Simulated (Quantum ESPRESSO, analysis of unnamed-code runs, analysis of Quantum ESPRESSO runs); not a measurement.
# Reproducing a measured local vibrational mode: U centre (hydride ion on a halide site) in LiF (Quantum ESPRESSO)

Aim: the local vibrational mode of the U centre (hydride ion on a halide site) in LiF, to be set beside the measurement. Set-up: PBE, GBRV 1.5 PBE, 32-site cell, PBE lattice, k: the zone centre alone. The model is a cell of 32 host atoms with 1 F taken out and 1 H put in. The frequencies come from force constants among the defect atom and its neighbours, with the masses of the isotopes named.

**The experiment.** Threefold local mode of H-: 1024 cm⁻¹, by infrared absorption (4.2-77 K) (quoted in “Electronic Absorption and Internal and External Vibrational Data of Atomic and Molecular Ions Doped in Alkali Halide Crystals (NSRDS-NBS 52)”, 1974, S. C. Jain, A. V. R. Warrier, S. K. Agarwal, quoting earlier work (1969)). Threefold local mode of D-: 746 cm⁻¹, by infrared absorption (4.2-77 K) (quoted in “Electronic Absorption and Internal and External Vibrational Data of Atomic and Molecular Ions Doped in Alkali Halide Crystals (NSRDS-NBS 52)”, 1974, S. C. Jain, A. V. R. Warrier, S. K. Agarwal, quoting earlier work (1969)). The calculation is set beside it at the end.

Main program and level: Quantum ESPRESSO 7.5; Quantum ESPRESSO plane-wave DFT, PBE, GBRV 1.5 PBE potentials; relaxation of all atoms of a defect supercell.

**1. Set-up**

The cell holds 32 atoms: 16 Li, 15 F and 1 H. Its edges and angles: a = 7.041 Å, b = 7.041 Å, c = 7.041 Å, α = 109.5°, β = 109.5°, γ = 109.5°. It derives from LiF (space group Fm-3m). Nearest the centre at fractional (0.500, 0.500, 0.500): H27 at 0.00 Å, Li6 at 2.03 Å, Li12 at 2.03 Å, Li7 at 2.03 Å, Li15 at 2.03 Å, Li10 at 2.03 Å, Li16 at 2.03 Å, F18 at 2.87 Å.

The host's primitive cell comes from a first run (Quantum ESPRESSO plane-wave DFT, PBE, GBRV 1.5 PBE potentials; relaxation of cell and atoms of a defect-free cell): vectors of 2.875, 2.875 and 2.875 Å. That is 8.40 Å³ an atom, 2.8 % over the diffraction cell's volume. The supercell is built on it.

**2. Relaxation, charge 0**

Every later number rests on the structure around the defect, so the atoms are relaxed at the host's lattice first.

File pw.in:

```
&CONTROL
  calculation = 'relax'
  prefix = 'pwscf'
  outdir = './tmp'
  pseudo_dir = './pseudo'
  tprnfor = .true.
  disk_io = 'low'
  nstep = 70
  forc_conv_thr = 0.00039
  etot_conv_thr = 0.0001
/
&SYSTEM
  ibrav = 0
  nat = 32
  ntyp = 3
  ecutwfc = 45
  ecutrho = 360
  nbnd = 81
  occupations = 'smearing'
  smearing = 'fd'
  degauss = 0.00073499
/
&ELECTRONS
  conv_thr = 3d-08
  electron_maxstep = 100
  mixing_beta = 0.5
/
&IONS
  ion_dynamics = 'bfgs'
/
ATOMIC_SPECIES
Li     6.9400 li_pbe_v1.4.uspp.F.UPF
F     18.9984 f_pbe_v1.4.uspp.F.UPF
H      1.0080 h_pbe_v1.4.uspp.F.UPF
CELL_PARAMETERS angstrom
  -4.0652575460    4.0652575460    4.0652575460
   4.0652575460   -4.0652575460    4.0652575460
   4.0652575460    4.0652575460   -4.0652575460
ATOMIC_POSITIONS crystal
Li     0.0000000000    0.0000000000    0.0000000000
Li     0.0000000000    0.2500000000    0.7500000000
Li     0.0000000000    0.5000000000    0.5000000000
Li     0.0000000000    0.7500000000    0.2500000000
Li     0.2500000000    0.0000000000    0.7500000000
Li     0.2500000000    0.2500000000    0.5000000000
Li     0.2500000000    0.5000000000    0.2500000000
Li     0.2500000000    0.7500000000    0.0000000000
Li     0.5000000000    0.0000000000    0.5000000000
Li     0.5000000000    0.2500000000    0.2500000000
Li     0.5000000000    0.5000000000    0.0000000000
Li     0.5000000000    0.7500000000    0.7500000000
Li     0.7500000000    0.0000000000    0.2500000000
Li     0.7500000000    0.2500000000    0.0000000000
Li     0.7500000000    0.5000000000    0.7500000000
Li     0.7500000000    0.7500000000    0.5000000000
F      0.0000000000    0.0000000000    0.5000000000
F      0.0000000000    0.2500000000    0.2500000000
F      0.0000000000    0.5000000000    0.0000000000
F      0.0000000000    0.7500000000    0.7500000000
F      0.2500000000    0.0000000000    0.2500000000
F      0.2500000000    0.2500000000    0.0000000000
F      0.2500000000    0.5000000000    0.7500000000
F      0.2500000000    0.7500000000    0.5000000000
F      0.5000000000    0.0000000000    0.0000000000
F      0.5000000000    0.2500000000    0.7500000000
H      0.5000000000    0.5000000000    0.5000000000
F      0.5000000000    0.7500000000    0.2500000000
F      0.7500000000    0.0000000000    0.7500000000
F      0.7500000000    0.2500000000    0.5000000000
F      0.7500000000    0.5000000000    0.2500000000
F      0.7500000000    0.7500000000    0.0000000000
K_POINTS gamma
```

The run is started by

```bash
> OMP_NUM_THREADS=1 mpirun -n 4 pw.x -in pw.in > pw.out
```

Log:

```text
This program is part of the open-source Quantum ESPRESSO suite
     for quantum simulation of materials; please cite
         "P. Giannozzi et al., J. Phys.:Condens. Matter 21 395502 (2009);
         "P. Giannozzi et al., J. Phys.:Condens. Matter 29 465901 (2017);
         "P. Giannozzi et al., J. Chem. Phys. 152 154105 (2020);
          URL
     in publications or presentations arising from this work. More details at

     gamma-point specific algorithms are used
     Message from routine setup:
     using ibrav=0 with symmetry is DISCOURAGED, use correct ibrav instead

     Subspace diagonalization in iterative solution of the eigenvalue problem:
     a serial algorithm will be used

     --------------------
     sticks:   dense  smooth     PW     G-vecs:    dense   smooth      PW
     Min        1196     599    150                52294    18547    2302
     Max        1198     602    152                52298    18552    2304
     Sum        4787    2403    603               209187    74197    9213

     Using Slab Decomposition

     bravais-lattice index     =            0
     lattice parameter (alat)  =      13.3060  a.u.
     unit-cell volume          =    1813.5135 (a.u.)^3
     number of atoms/cell      =           32
     number of atomic types    =            3
     number of electrons       =       154.00
     number of Kohn-Sham states=           81
     kinetic-energy cutoff     =      45.0000  Ry
     charge density cutoff     =     360.0000  Ry
     scf convergence threshold =      3.0E-08
     mixing beta               =       0.5000
     number of iterations used =            8  plain     mixing
     energy convergence thresh.=      1.0E-04
     force convergence thresh. =      3.9E-04
     Exchange-correlation=  SLA  PW   PBX  PBC
                           (   1   4   3   4   0   0   0)
     nstep                     =           70

     celldm(1)=  13.306001  celldm(2)=   0.000000  celldm(3)=   0.000000
     celldm(4)=   0.000000  celldm(5)=   0.000000  celldm(6)=   0.000000

     crystal axes: (cart. coord. in units of alat)
               a(1) = (  -0.577350   0.577350   0.577350 )
               a(2) = (   0.577350  -0.577350   0.577350 )
               a(3) = (   0.577350   0.577350  -0.577350 )

     reciprocal axes: (cart. coord. in units 2 pi/alat)
               b(1) = ( -0.000000  0.866025  0.866025 )
               b(2) = (  0.866025 -0.000000  0.866025 )
               b(3) = (  0.866025  0.866025  0.000000 )

     PseudoPot. # 1 for Li read from file:
     li_pbe_v1.4.uspp.F.UPF
     Pseudo is Ultrasoft, Zval =  3.0
     Generated by new atomic code, or converted to UPF format
     Using radial grid of  751 points,  5 beta functions with:
                l(1) =   0
                l(2) =   0
                l(3) =   0
                l(4) =   1
                l(5) =   1
     Q(r) pseudized with 10 coefficients,  rinner =    1.150   1.150   1.150

     PseudoPot. # 2 for F  read from file:
     f_pbe_v1.4.uspp.F.UPF
     Pseudo is Ultrasoft, Zval =  7.0
     Generated by new atomic code, or converted to UPF format
     Using radial grid of  799 points,  4 beta functions with:
                l(1) =   0
                l(2) =   0
                l(3) =   1
                l(4) =   1
     Q(r) pseudized with  8 coefficients,  rinner =    0.950   0.950   0.950

     PseudoPot. # 3 for H  read from file:
     h_pbe_v1.4.uspp.F.UPF
     Pseudo is Ultrasoft, Zval =  1.0
     Generated by new atomic code, or converted to UPF format
     Using radial grid of  615 points,  2 beta functions with:
                l(1) =   0
                l(2) =   0
     Q(r) pseudized with  8 coefficients,  rinner =    0.700

     atomic species   valence    mass     pseudopotential
     Li                3.00     6.94000     Li( 1.00)
     F                 7.00    18.99840     F ( 1.00)
     H                 1.00     1.00800     H ( 1.00)

     48 Sym. Ops., with inversion, found (36 have fractional translation)

   Cartesian axes

     site n.     atom                  positions (alat units)
         1        Li     tau(   1) = (   0.0000000   0.0000000   0.0000000  )
         2        Li     tau(   2) = (   0.5773503   0.2886751  -0.2886751  )
         3        Li     tau(   3) = (   0.5773503   0.0000000   0.0000000  )
         4        Li     tau(   4) = (   0.5773503  -0.2886751   0.2886751  )
         5        Li     tau(   5) = (   0.2886751   0.5773503  -0.2886751  )
         6        Li     tau(   6) = (   0.2886751   0.2886751   0.0000000  )
         7        Li     tau(   7) = (   0.2886751   0.0000000   0.2886751  )
         8        Li     tau(   8) = (   0.2886751  -0.2886751   0.5773503  )
         9        Li     tau(   9) = (   0.0000000   0.5773503   0.0000000  )
        10        Li     tau(  10) = (   0.0000000   0.2886751   0.2886751  )
        11        Li     tau(  11) = (   0.0000000   0.0000000   0.5773503  )
        12        Li     tau(  12) = (   0.5773503   0.2886751   0.2886751  )
        13        Li     tau(  13) = (  -0.2886751   0.5773503   0.2886751  )
        14        Li     tau(  14) = (  -0.2886751   0.2886751   0.5773503  )
        15        Li     tau(  15) = (   0.2886751   0.5773503   0.2886751  )
        16        Li     tau(  16) = (   0.2886751   0.2886751   0.5773503  )
        17        F      tau(  17) = (   0.2886751   0.2886751  -0.2886751  )
        18        F      tau(  18) = (   0.2886751   0.0000000   0.0000000  )
        19        F      tau(  19) = (   0.2886751  -0.2886751   0.2886751  )
        20        F      tau(  20) = (   0.8660254  -0.0000000   0.0000000  )
        21        F      tau(  21) = (   0.0000000   0.2886751   0.0000000  )
        22        F      tau(  22) = (   0.0000000   0.0000000   0.2886751  )
        23        F      tau(  23) = (   0.5773503   0.2886751   0.0000000  )
        24        F      tau(  24) = (   0.5773503  -0.0000000   0.2886751  )
        25        F      tau(  25) = (  -0.2886751   0.2886751   0.2886751  )
        26        F      tau(  26) = (   0.2886751   0.5773503   0.0000000  )
        27        H      tau(  27) = (   0.2886751   0.2886751   0.2886751  )
        28        F      tau(  28) = (   0.2886751  -0.0000000   0.5773503  )
        29        F      tau(  29) = (  -0.0000000   0.8660254   0.0000000  )
        30        F      tau(  30) = (  -0.0000000   0.5773503   0.2886751  )
        31        F      tau(  31) = (  -0.0000000   0.2886751   0.5773503  )
        32        F      tau(  32) = (  -0.0000000  -0.0000000   0.8660254  )

[...]
xc contribution           =    -198.01466201 Ry
     ewald contribution        =    -602.43138437 Ry

     convergence has been achieved in   5 iterations

     Forces acting on atoms (cartesian axes, Ry/au):

[...]
Total force =     0.004379     Total SCF correction =     0.000017
     Energy error            =      3.6E-05 Ry
     Gradient error          =      1.7E-03 Ry/Bohr

     number of scf cycles    =   3
     number of bfgs steps    =   2

     energy             old  =    -966.1622412615 Ry
     energy             new  =    -966.1622775322 Ry

     CASE: energy            _new < energy            _old

     new trust radius        =       0.0040038066 bohr
     new conv_thr            =       0.0000000003 Ry

ATOMIC_POSITIONS (crystal)
[...]
NEW-OLD atomic charge density approx. for the potential

     Self-consistent Calculation

[...]
Threshold (ethr) on eigenvalues was too large:
     Diagonalizing with lowered threshold

[...]
total energy              =    -966.16231465 Ry
[...]
total energy              =    -966.16231470 Ry
[...]
total energy              =    -966.16231472 Ry
[...]
iteration #  4     ecut=    45.00 Ry     beta= 0.50
[...]
total energy              =    -966.16231472 Ry
     estimated scf accuracy    <          9.1E-10 Ry

     iteration #  5     ecut=    45.00 Ry     beta= 0.50
     Davidson diagonalization with overlap
     ethr =  5.92E-13,  avg # of iterations =  2.0

     End of self-consistent calculation

          k = 0.0000 0.0000 0.0000 (  4607 PWs)   bands (ev):

[...]
10.9090

     the Fermi energy is     4.5546 ev

!    total energy              =    -966.16231472 Ry
     estimated scf accuracy    <          1.2E-10 Ry
     smearing contrib. (-TS)   =       0.00000000 Ry
     internal energy E=F+TS    =    -966.16231472 Ry

     The total energy is F=E-TS. E is the sum of the following terms:
     one-electron contribution =    -446.42726995 Ry
     hartree contribution      =     280.68450193 Ry
     xc contribution           =    -198.01495426 Ry
     ewald contribution        =    -602.40459244 Ry

     convergence has been achieved in   5 iterations

     Forces acting on atoms (cartesian axes, Ry/au):

[...]
Total force =     0.002760     Total SCF correction =     0.000047
     Energy error            =      3.7E-05 Ry
     Gradient error          =      1.1E-03 Ry/Bohr

     number of scf cycles    =   4
     number of bfgs steps    =   3

     energy             old  =    -966.1622775322 Ry
     energy             new  =    -966.1623147216 Ry

     CASE: energy            _new < energy            _old

     new trust radius        =       0.0060057099 bohr
     new conv_thr            =       0.0000000003 Ry

ATOMIC_POSITIONS (crystal)
[...]
NEW-OLD atomic charge density approx. for the potential

     Self-consistent Calculation

     iteration #  1     ecut=    45.00 Ry     beta= 0.50
     Davidson diagonalization with overlap
     ethr =  1.00E-06,  avg # of iterations =  4.0

     Threshold (ethr) on eigenvalues was too large:
     Diagonalizing with lowered threshold

     Davidson diagonalization with overlap
     ethr =  4.99E-10,  avg # of iterations =  5.0

     total energy              =    -966.16233857 Ry
     estimated scf accuracy    <       0.00000136 Ry

     iteration #  2     ecut=    45.00 Ry     beta= 0.50
     Davidson diagonalization with overlap
     ethr =  8.83E-10,  avg # of iterations =  2.0

     total energy              =    -966.16233864 Ry
     estimated scf accuracy    <       0.00000015 Ry

     iteration #  3     ecut=    45.00 Ry     beta= 0.50
     Davidson diagonalization with overlap
     ethr =  9.66E-11,  avg # of iterations =  4.0

     total energy              =    -966.16233867 Ry
     estimated scf accuracy    <       0.00000001 Ry

     iteration #  4     ecut=    45.00 Ry     beta= 0.50
     Davidson diagonalization with overlap
     ethr =  7.19E-12,  avg # of iterations =  4.0

     total energy              =    -966.16233867 Ry
     estimated scf accuracy    <          2.1E-09 Ry

     iteration #  5     ecut=    45.00 Ry     beta= 0.50
     Davidson diagonalization with overlap
     ethr =  1.37E-12,  avg # of iterations =  3.0

     total energy              =    -966.16233867 Ry
     estimated scf accuracy    <          8.0E-10 Ry

     iteration #  6     ecut=    45.00 Ry     beta= 0.50
     Davidson diagonalization with overlap
     ethr =  5.17E-13,  avg # of iterations =  2.0

     End of self-consistent calculation

          k = 0.0000 0.0000 0.0000 (  4607 PWs)   bands (ev):

[...]
-19.4573 -19.0774 -19.0774 -19.0456 -19.0456 -19.0456 -19.0454 -19.0454
   -19.0454 -19.0448 -19.0448 -19.0448 -18.8920 -18.8222 -18.8222  -2.3952
    -2.3952  -2.3952  -1.6951  -1.4004  -1.4004  -1.4004  -1.3845  -1.3845
    -1.3832  -1.3832  -1.3832  -1.2027  -1.2027  -1.2027  -0.8601  -0.8601
    -0.8601  -0.8595  -0.8523  -0.8523  -0.8497  -0.8497  -0.8497  -0.6755
    -0.6755  -0.6755  -0.5398  -0.5398  -0.5398  -0.1923  -0.1923  -0.1923
     0.1678   0.1678   0.1678   0.1799   0.1841   0.1841   0.1841   0.1847
     0.1847   0.3695   0.3695   0.3695   2.4716   9.5877  10.9256  10.9256
    10.9256

     the Fermi energy is     4.5685 ev

!    total energy              =    -966.16233867 Ry
     estimated scf accuracy    <          1.7E-11 Ry
     smearing contrib. (-TS)   =       0.00000000 Ry
     internal energy E=F+TS    =    -966.16233867 Ry

     The total energy is F=E-TS. E is the sum of the following terms:
     one-electron contribution =    -446.51149430 Ry
     hartree contribution      =     280.71885104 Ry
     xc contribution           =    -198.01542968 Ry
     ewald contribution        =    -602.35426574 Ry

     convergence has been achieved in   6 iterations

     Forces acting on atoms (cartesian axes, Ry/au):

[...]
atom   25 type  2   force =    -0.00000000    0.00000000   -0.00000000
     atom   26 type  2   force =     0.00000000    0.00024643   -0.00024643
     atom   27 type  3   force =    -0.00000000    0.00000000   -0.00000000
     atom   28 type  2   force =     0.00000000   -0.00024643    0.00024643
     atom   29 type  2   force =     0.00024643   -0.00000000    0.00024643
     atom   30 type  2   force =    -0.00024643    0.00024643   -0.00000000
     atom   31 type  2   force =    -0.00024643   -0.00000000    0.00024643
     atom   32 type  2   force =     0.00024643    0.00024643   -0.00000000

     Total force =     0.001435     Total SCF correction =     0.000016
     Energy error            =      2.4E-05 Ry
     Gradient error          =      3.2E-04 Ry/Bohr

     bfgs converged in   5 scf cycles and   4 bfgs steps
     (criteria: energy <  1.0E-04 Ry, force <  3.9E-04 Ry/Bohr)

     End of BFGS Geometry Optimization

     Final energy             =    -966.1623386739 Ry

     File ./tmp/pwscf.bfgs deleted, as requested
Begin final coordinates

ATOMIC_POSITIONS (crystal)
[...]
F                0.5000000000        0.0000000000       -0.0000000000
F                0.5000000000        0.2501950228        0.7498049772
H                0.5000000000        0.5000000000        0.5000000000
F                0.5000000000        0.7498049772        0.2501950228
F                0.7498049772       -0.0003900457        0.7498049772
F                0.7498049772        0.2501950228        0.5000000000
F                0.7498049772        0.5000000000        0.2501950228
F                0.7498049772        0.7498049772       -0.0003900457
End final coordinates

=------------------------------------------------------------------------------=
   JOB DONE.
=------------------------------------------------------------------------------=
```

Elapsed: 21 s, on 4 MPI ranks of AMD EPYC 7R13 (Zen 3), shared host; peak memory 0.41 GiB; 85 s of CPU time.

The run converged, but on settings that a careful run would not use, so its numbers are not the defect's.

[end of part 1 of 2]

[Logs are printed without paths, hosts, clocks, repeated set-up lines and the standing remarks that a program may print on its own settings, such as how far it seeks lower states.]

[Hosts, paths, dates, database ids (printed as entryN), source tags and the programs' standing remarks are cut or masked in the printed files.]

[For some hosts the program warned that the k-mesh of the response run may be too coarse for force constants and the static dielectric constant; such warnings are not shown here.]
